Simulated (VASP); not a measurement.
# From one sheet to two: 1T-MgI2 monolayer

Aim: relax 1T-MgI2 monolayer, place its levels against the vacuum, then find how two sheets stack and bind.

Calculated with VASP 6.6.1; r2SCAN with rVV10; plane waves and PAW (Mg, I), in the first sound run; inputs show where later runs differ.

## (1) Set-up

The cell holds 3 atoms: 1 Mg and 2 I. Cell: a = 4.200 Å, b = 4.200 Å, c = 22.000 Å, α = 90.0°, β = 90.0°, γ = 120.0°. Vacuum lies along c.

Structure file:

```cif
data_structure
_symmetry_space_group_name_H-M 'P 1'
_symmetry_Int_Tables_number 1
_cell_length_a 4.2000
_cell_length_b 4.2000
_cell_length_c 22.0000
_cell_angle_alpha 90.000
_cell_angle_beta 90.000
_cell_angle_gamma 120.000
_cell_volume 336.09
loop_
_atom_site_label
_atom_site_type_symbol
_atom_site_fract_x
_atom_site_fract_y
_atom_site_fract_z
_atom_site_occupancy
Mg1 Mg 0.00000 0.00000 0.50000 1
I2 I 0.33333 0.66667 0.41818 1
I3 I 0.66667 0.33333 0.58182 1
```

## (2) Relaxing the monolayer

The sheet's cell relaxes in its plane with the atoms, while the vacuum is kept.

File INCAR:

```
SYSTEM = MgI2
PREC = Normal
ENCUT = 350
EDIFF = 1E-06
NELM = 120
ISMEAR = 0
SIGMA = 0.03
LREAL = .FALSE.
ALGO = Normal
METAGGA = R2SCAN
LUSE_VDW = .TRUE.
IVDW_NL = 2
BPARAM = 11.95
CPARAM = 0.0093
LASPH = .TRUE.
NBANDS = 14
LORBIT = 11
LWAVE = .FALSE.
LCHARG = .FALSE.
KPAR = 4
IBRION = 2
NSW = 50
ISIF = 3
EDIFFG = -0.015
POTIM = 0.4
IDIPOL = 3
LDIPOL = .TRUE.
DIPOL = 0.5 0.5 0.5
LATTICE_CONSTRAINTS = .TRUE. .TRUE. .FALSE.
```

File POSCAR:

```
MgI2
1.0
    4.2000000000      0.0000000000      0.0000000000
   -2.1000000000      3.6373066959      0.0000000000
    0.0000000000      0.0000000000     22.0000000000
Mg I
1 2
Direct
    0.0000000000      0.0000000000      0.5000000000
    0.3333333333      0.6666666667      0.4181818182
    0.6666666667      0.3333333333      0.5818181818
```

File KPOINTS:

```
Automatic mesh
0
Gamma
9 9 1
0 0 0
```

Potentials, in the order of the species: Mg and I (PBE family, release 64).

Started as:

```console
$ mpirun -np 4 vasp_std
```

Output:

```text
[banner, memory and clock lines left out]
running    4 mpi-ranks, on    1 nodes
 distrk:  each k-point on    1 cores,    4 groups
 distr:  one band on    1 cores,    1 groups

 POSCAR found type information on POSCAR MgI
 POSCAR found :  2 types and       3 ions
|                                                                             |
|               ----> ADVICE to this user running VASP <----                  |
|                                                                             |
|     You have switched on vdW-DFT.                                           |
|     This routine was written and supplied by Jiri Klimes. We recommend      |
|     that you carefully read and cite the following publications:            |
|       J. Klimes, D.R. Bowler, A. Michelides                                 |
|          J. Phys.: Cond Matt. 22 022201 (2010)                              |
|       J. Klimes, D.R. Bowler, A. Michelides                                 |
|          Phys. Rev. B. 83, 195131 (2011)                                    |
|     and references therein.                                                 |
|                                                                             |

|                                                                             |
|               ----> ADVICE to this user running VASP <----                  |
|                                                                             |
|     You enforced a specific xc type in the INCAR file but a different       |
|     [... a line on the potential file left out ...]
|     I HOPE YOU KNOW WHAT YOU ARE DOING!                                     |
|                                                                             |

 LDA part: xc-table for (None), standard interpolation
 POSCAR, INCAR and KPOINTS ok, starting setup
 FFT: planning ... GRIDC
 FFT: planning ... GRID_SOFT
 FFT: planning ... GRID
 WAVECAR not read
 entering main loop
       N       E                     dE             d eps       ncg     rms          rms(c)
Total rVV10 correction in eV:      0.6884382    24.2664426
Total rVV10 correction in eV:      0.6884382    24.2664426
Total rVV10 correction in eV:      0.6884382    24.2664426
Total rVV10 correction in eV:      0.6884382    24.2664426
DAV:   1     0.466891164624E+02    0.46689E+02   -0.36711E+03   336   0.562E+02
DAV:   2    -0.455633570676E+02   -0.92252E+02   -0.84665E+02   566   0.115E+02
DAV:   3    -0.582442811672E+02   -0.12681E+02   -0.12565E+02   444   0.516E+01
DAV:   4    -0.586470335029E+02   -0.40275E+00   -0.40257E+00   446   0.116E+01
DAV:   5    -0.586558351973E+02   -0.88017E-02   -0.88014E-02   502   0.202E+00    0.400E+00
Total rVV10 correction in eV:      0.6962582    24.2666144
Total rVV10 correction in eV:      0.6962582    24.2666144
Total rVV10 correction in eV:      0.6962582    24.2666144
Total rVV10 correction in eV:      0.6962582    24.2666144
DAV:   6    -0.560705704164E+02    0.25853E+01   -0.62347E-01   462   0.517E+00    0.352E+00
Total rVV10 correction in eV:      0.7057133    24.2664837
Total rVV10 correction in eV:      0.7057133    24.2664837
Total rVV10 correction in eV:      0.7057133    24.2664837
Total rVV10 correction in eV:      0.7057133    24.2664837
DAV:   7    -0.560889365945E+02   -0.18366E-01   -0.17239E-01   456   0.237E+00    0.117E+00
Total rVV10 correction in eV:      0.7063627    24.2664334
Total rVV10 correction in eV:      0.7063627    24.2664334
Total rVV10 correction in eV:      0.7063627    24.2664334
Total rVV10 correction in eV:      0.7063627    24.2664334
DAV:   8    -0.560900591075E+02   -0.11225E-02   -0.54156E-03   372   0.507E-01    0.477E-01
Total rVV10 correction in eV:      0.7068979    24.2664302
Total rVV10 correction in eV:      0.7068979    24.2664302
Total rVV10 correction in eV:      0.7068979    24.2664302
Total rVV10 correction in eV:      0.7068979    24.2664302
DAV:   9    -0.560905615667E+02   -0.50246E-03   -0.23439E-03   426   0.335E-01    0.133E-01
Total rVV10 correction in eV:      0.7069896    24.2664303
Total rVV10 correction in eV:      0.7069896    24.2664303
Total rVV10 correction in eV:      0.7069896    24.2664303
Total rVV10 correction in eV:      0.7069896    24.2664303
DAV:  10    -0.560904836287E+02    0.77938E-04   -0.31183E-04   372   0.120E-01    0.600E-02
Total rVV10 correction in eV:      0.7071339    24.2664303
Total rVV10 correction in eV:      0.7071339    24.2664303
Total rVV10 correction in eV:      0.7071339    24.2664303
Total rVV10 correction in eV:      0.7071339    24.2664303
DAV:  11    -0.560905361815E+02   -0.52553E-04   -0.51193E-05   444   0.469E-02    0.108E-02
Total rVV10 correction in eV:      0.7071712    24.2664304
Total rVV10 correction in eV:      0.7071712    24.2664304
Total rVV10 correction in eV:      0.7071712    24.2664304
Total rVV10 correction in eV:      0.7071712    24.2664304
DAV:  12    -0.560905576180E+02   -0.21437E-04   -0.15218E-06   376   0.104E-02    0.914E-03
Total rVV10 correction in eV:      0.7072082    24.2664307
Total rVV10 correction in eV:      0.7072082    24.2664307
Total rVV10 correction in eV:      0.7072082    24.2664307
Total rVV10 correction in eV:      0.7072082    24.2664307
DAV:  13    -0.560905989645E+02   -0.41346E-04   -0.17595E-06   436   0.820E-03    0.997E-04
Total rVV10 correction in eV:      0.7072191    24.2664319
Total rVV10 correction in eV:      0.7072191    24.2664319
Total rVV10 correction in eV:      0.7072191    24.2664319
Total rVV10 correction in eV:      0.7072191    24.2664319
DAV:  14    -0.560906496056E+02   -0.50641E-04   -0.87958E-07   382   0.579E-03    0.506E-03
Total rVV10 correction in eV:      0.7072242    24.2664361
Total rVV10 correction in eV:      0.7072242    24.2664361
Total rVV10 correction in eV:      0.7072242    24.2664361
Total rVV10 correction in eV:      0.7072242    24.2664361
DAV:  15    -0.560906943344E+02   -0.44729E-04   -0.86611E-07   364   0.567E-03    0.117E-03
Total rVV10 correction in eV:      0.7072160    24.2664379
Total rVV10 correction in eV:      0.7072160    24.2664379
Total rVV10 correction in eV:      0.7072160    24.2664379
Total rVV10 correction in eV:      0.7072160    24.2664379
DAV:  16    -0.560906984384E+02   -0.41040E-05   -0.20137E-07   366   0.369E-03    0.124E-03
Total rVV10 correction in eV:      0.7072096    24.2664404
Total rVV10 correction in eV:      0.7072096    24.2664404
Total rVV10 correction in eV:      0.7072096    24.2664404
Total rVV10 correction in eV:      0.7072096    24.2664404
DAV:  17    -0.560906998571E+02   -0.14187E-05   -0.15910E-07   348   0.337E-03    0.483E-04
Total rVV10 correction in eV:      0.7072067    24.2664414
[...]
Total rVV10 correction in eV:      0.6979984    24.2668967
Total rVV10 correction in eV:      0.6979984    24.2668967
DAV:   4    -0.561484737267E+02    0.30696E-03   -0.16534E-03   446   0.261E-01    0.243E-01
Total rVV10 correction in eV:      0.6974094    24.2668153
Total rVV10 correction in eV:      0.6974094    24.2668153
Total rVV10 correction in eV:      0.6974094    24.2668153
Total rVV10 correction in eV:      0.6974094    24.2668153
DAV:   5    -0.561480040569E+02    0.46967E-03   -0.11366E-03   438   0.178E-01    0.105E-01
Total rVV10 correction in eV:      0.6972833    24.2667433
Total rVV10 correction in eV:      0.6972833    24.2667433
Total rVV10 correction in eV:      0.6972833    24.2667433
Total rVV10 correction in eV:      0.6972833    24.2667433
DAV:   6    -0.561480023443E+02    0.17126E-05   -0.16819E-04   516   0.813E-02    0.366E-02
Total rVV10 correction in eV:      0.6972264    24.2667077
Total rVV10 correction in eV:      0.6972264    24.2667077
Total rVV10 correction in eV:      0.6972264    24.2667077
Total rVV10 correction in eV:      0.6972264    24.2667077
DAV:   7    -0.561480189313E+02   -0.16587E-04   -0.13849E-05   396   0.239E-02    0.187E-02
Total rVV10 correction in eV:      0.6972322    24.2666717
Total rVV10 correction in eV:      0.6972322    24.2666717
Total rVV10 correction in eV:      0.6972322    24.2666717
Total rVV10 correction in eV:      0.6972322    24.2666717
DAV:   8    -0.561480315422E+02   -0.12611E-04   -0.29552E-06   426   0.106E-02    0.633E-03
Total rVV10 correction in eV:      0.6972478    24.2666124
Total rVV10 correction in eV:      0.6972478    24.2666124
Total rVV10 correction in eV:      0.6972478    24.2666124
Total rVV10 correction in eV:      0.6972478    24.2666124
DAV:   9    -0.561480575451E+02   -0.26003E-04   -0.18260E-06   370   0.900E-03    0.271E-03
Total rVV10 correction in eV:      0.6972614    24.2665791
Total rVV10 correction in eV:      0.6972614    24.2665791
Total rVV10 correction in eV:      0.6972614    24.2665791
Total rVV10 correction in eV:      0.6972614    24.2665791
DAV:  10    -0.561480733723E+02   -0.15827E-04   -0.50816E-07   314   0.611E-03    0.125E-03
Total rVV10 correction in eV:      0.6973002    24.2664926
Total rVV10 correction in eV:      0.6973002    24.2664926
Total rVV10 correction in eV:      0.6973002    24.2664926
Total rVV10 correction in eV:      0.6973002    24.2664926
DAV:  11    -0.561481101072E+02   -0.36735E-04   -0.34072E-06   396   0.115E-02    0.151E-03
Total rVV10 correction in eV:      0.6973031    24.2664868
Total rVV10 correction in eV:      0.6973031    24.2664868
Total rVV10 correction in eV:      0.6973031    24.2664868
Total rVV10 correction in eV:      0.6973031    24.2664868
DAV:  12    -0.561481133799E+02   -0.32727E-05   -0.13372E-07   354   0.324E-03    0.934E-04
Total rVV10 correction in eV:      0.6973129    24.2664594
Total rVV10 correction in eV:      0.6973129    24.2664594
Total rVV10 correction in eV:      0.6973129    24.2664594
Total rVV10 correction in eV:      0.6973129    24.2664594
DAV:  13    -0.561481254487E+02   -0.12069E-04   -0.71648E-07   340   0.513E-03    0.327E-04
Total rVV10 correction in eV:      0.6973126    24.2664515
Total rVV10 correction in eV:      0.6973126    24.2664515
Total rVV10 correction in eV:      0.6973126    24.2664515
Total rVV10 correction in eV:      0.6973126    24.2664515
DAV:  14    -0.561481276488E+02   -0.22001E-05   -0.12182E-07   360   0.230E-03    0.388E-04
Total rVV10 correction in eV:      0.6973107    24.2664447
Total rVV10 correction in eV:      0.6973107    24.2664447
Total rVV10 correction in eV:      0.6973107    24.2664447
Total rVV10 correction in eV:      0.6973107    24.2664447
DAV:  15    -0.561481287566E+02   -0.11078E-05   -0.77829E-08   306   0.220E-03    0.155E-04
Total rVV10 correction in eV:      0.6973101    24.2664432
Total rVV10 correction in eV:      0.6973101    24.2664432
Total rVV10 correction in eV:      0.6973101    24.2664432
Total rVV10 correction in eV:      0.6973101    24.2664432
DAV:  16    -0.561481288803E+02   -0.12366E-06   -0.17215E-08   342   0.116E-03
Total rVV10 correction in eV:      0.6973095    24.2664429
Total rVV10 correction in eV:      0.6973095    24.2664429
Total rVV10 correction in eV:      0.6973095    24.2664429
Total rVV10 correction in eV:      0.6973095    24.2664429
Total rVV10 correction in eV:      0.6973099    24.2664428
Total rVV10 correction in eV:      0.6973099    24.2664428
Total rVV10 correction in eV:      0.6973099    24.2664428
Total rVV10 correction in eV:      0.6973099    24.2664428
   2 F= -.56148129E+02 E0= -.56148129E+02  d E =-.574287E-01
[...]
3 F= -.56164607E+02 E0= -.56164607E+02  d E =-.739072E-01
[...]
4 F= -.56177183E+02 E0= -.56177183E+02  d E =-.125760E-01
[...]
5 F= -.56196822E+02 E0= -.56196822E+02  d E =-.322147E-01
[...]
6 F= -.56197698E+02 E0= -.56197698E+02  d E =-.330907E-01
[...]
7 F= -.56197703E+02 E0= -.56197703E+02  d E =-.330954E-01
 curvature:  -3.41 expect dE=-0.216E-03 dE for cont linesearch -0.939E-06
 ZBRENT: bracketing found
 ZBRENT: accuracy reached
 trial: gam=-0.01262 g(F)=  0.110E-04 g(S)=  0.525E-04 ort =-0.614E-04 (trialstep = 0.206E+01)
 search vector abs. value=  0.671E-04
 bond charge predicted
       N       E                     dE             d eps       ncg     rms          rms(c)
Total rVV10 correction in eV:      0.6961387    24.2664580
Total rVV10 correction in eV:      0.6961387    24.2664580
Total rVV10 correction in eV:      0.6961387    24.2664580
Total rVV10 correction in eV:      0.6961387    24.2664580
DAV:   1    -0.561979691866E+02   -0.26645E-03   -0.95132E-03   366   0.486E-01    0.923E-02
Total rVV10 correction in eV:      0.6964233    24.2664523
Total rVV10 correction in eV:      0.6964233    24.2664523
Total rVV10 correction in eV:      0.6964233    24.2664523
Total rVV10 correction in eV:      0.6964233    24.2664523
DAV:   2    -0.561977900218E+02    0.17916E-03   -0.44149E-04   390   0.136E-01    0.476E-02
Total rVV10 correction in eV:      0.6966035    24.2664509
Total rVV10 correction in eV:      0.6966035    24.2664509
Total rVV10 correction in eV:      0.6966035    24.2664509
Total rVV10 correction in eV:      0.6966035    24.2664509
DAV:   3    -0.561977314412E+02    0.58581E-04   -0.14341E-04   432   0.579E-02    0.154E-02
Total rVV10 correction in eV:      0.6966240    24.2664522
Total rVV10 correction in eV:      0.6966240    24.2664522
Total rVV10 correction in eV:      0.6966240    24.2664522
Total rVV10 correction in eV:      0.6966240    24.2664522
DAV:   4    -0.561977274049E+02    0.40363E-05   -0.75337E-06   388   0.175E-02    0.160E-02
Total rVV10 correction in eV:      0.6966664    24.2664539
Total rVV10 correction in eV:      0.6966664    24.2664539
Total rVV10 correction in eV:      0.6966664    24.2664539
Total rVV10 correction in eV:      0.6966664    24.2664539
DAV:   5    -0.561977249034E+02    0.25015E-05   -0.56405E-06   372   0.130E-02    0.483E-03
Total rVV10 correction in eV:      0.6966710    24.2664544
Total rVV10 correction in eV:      0.6966710    24.2664544
Total rVV10 correction in eV:      0.6966710    24.2664544
Total rVV10 correction in eV:      0.6966710    24.2664544
DAV:   6    -0.561977244658E+02    0.43761E-06   -0.42882E-07   288   0.524E-03
Total rVV10 correction in eV:      0.6966723    24.2664436
Total rVV10 correction in eV:      0.6966723    24.2664436
Total rVV10 correction in eV:      0.6966723    24.2664436
Total rVV10 correction in eV:      0.6966723    24.2664436
Total rVV10 correction in eV:      0.6966736    24.2664536
Total rVV10 correction in eV:      0.6966736    24.2664536
Total rVV10 correction in eV:      0.6966736    24.2664536
Total rVV10 correction in eV:      0.6966736    24.2664536
   8 F= -.56197724E+02 E0= -.56197724E+02  d E =-.217051E-04
 trial-energy change:   -0.000022  1 .order   -0.000035   -0.000132    0.000063
 step:   1.1953(harm=  1.3937)  dis= 0.00078  next Energy=   -56.197739 (dE=-0.358E-04)
 reached required accuracy - stopping structural energy minimisation
```

Run time: 8.5 min. Hardware: 4 MPI ranks of AMD EPYC 7R43, shared host; peak memory 1.5 GiB; 34 min of CPU time.

The logs omit lines about the potential files and the build; timing stands in the text.

(Part 1 of 9 ends here.)

[Lines on the potential files, build, host, timing and source positions are cut from VASP's logs without a mark.]

[Logs are printed without paths, hosts, clocks, repeated set-up lines and the standing remarks that a program may print on its own settings, such as how far it seeks lower states.]

[Hosts, paths, dates, database ids (printed as entryN), source tags and the programs' standing remarks are cut or masked in the printed files.]

[Runs that stopped without an error message from VASP are left out.]

[In band tables of VASP the shares of atoms and orbitals are scaled to a sum of 1 inside the atoms' spheres.]
